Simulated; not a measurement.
Level of theory: DFT PBE, scalar-relativistic, plane waves, PAW. All cells share a 420 eV cutoff and Γ-centred k meshes spaced at most about 0.3 Å⁻¹ (about 0.25 or finer for metals, 2π included). No spin polarisation.

Formation energies are uncorrected and refer to the elements' standard structures at the same level.

All energies are static (0 K, no zero-point motion). The comparison covers the computed candidates alone.

A search for Ca3Ge gave 4 distinct relaxed structures. Coordination counts Ca atoms around Ge (those within 1.25 times the shortest such distance or 1.15 times the sum of covalent radii; a plus sign parts nearer from farther groups). Cells relaxed within their symmetry can be saddle points.

Task: What is the best candidate for Ca3Ge?

Result: The one with the Cu3Au (L1_2) type, space group Pm-3m (No. 221), reached from: Cu3Au (L1_2) type (Pm-3m). It has a = 4.870 Å, 28.9 Å³/atom, no gap on the mesh. Around Ca lie 4 Ge at 3.44 Å and 8 Ca at 3.44 Å; Ge has 12 Ca at 3.44 Å. Its energy over the elements is −0.31 eV/atom. It lies below the elements, which doesn't yet make it stable against other compounds or structures. An observed structure of this formula, if there is one, may be missing.

```yaml
crystal:
  lattice:
    - [4.87026, 0.00000, 0.00000]
    - [0.00000, 4.87026, 0.00000]
    - [0.00000, 0.00000, 4.87026]
  atoms:
    - { symbol: Ca, position: [0.00000, 0.50000, 0.50000] }
    - { symbol: Ca, position: [0.50000, 0.00000, 0.50000] }
    - { symbol: Ca, position: [0.50000, 0.50000, 0.00000] }
    - { symbol: Ge, position: [0.00000, 0.00000, 0.00000] }
```

Task: How much higher is the Fm-3m structure with 29.8 Å³/atom and coordination Ge 8+6 (reached from: anti-BiF3 (D0_3) type (Fm-3m))?

Result: 182 meV/atom. It has the BiF3 (D0_3) type. It has no gap on its mesh.

Task: How much higher is the P6/mmm structure with 37.3 Å³/atom and coordination Ge 8 (reached from: Li3N type (P6/mmm))?

Result: 152 meV/atom. It has the Li3N type. It has no gap on its mesh.
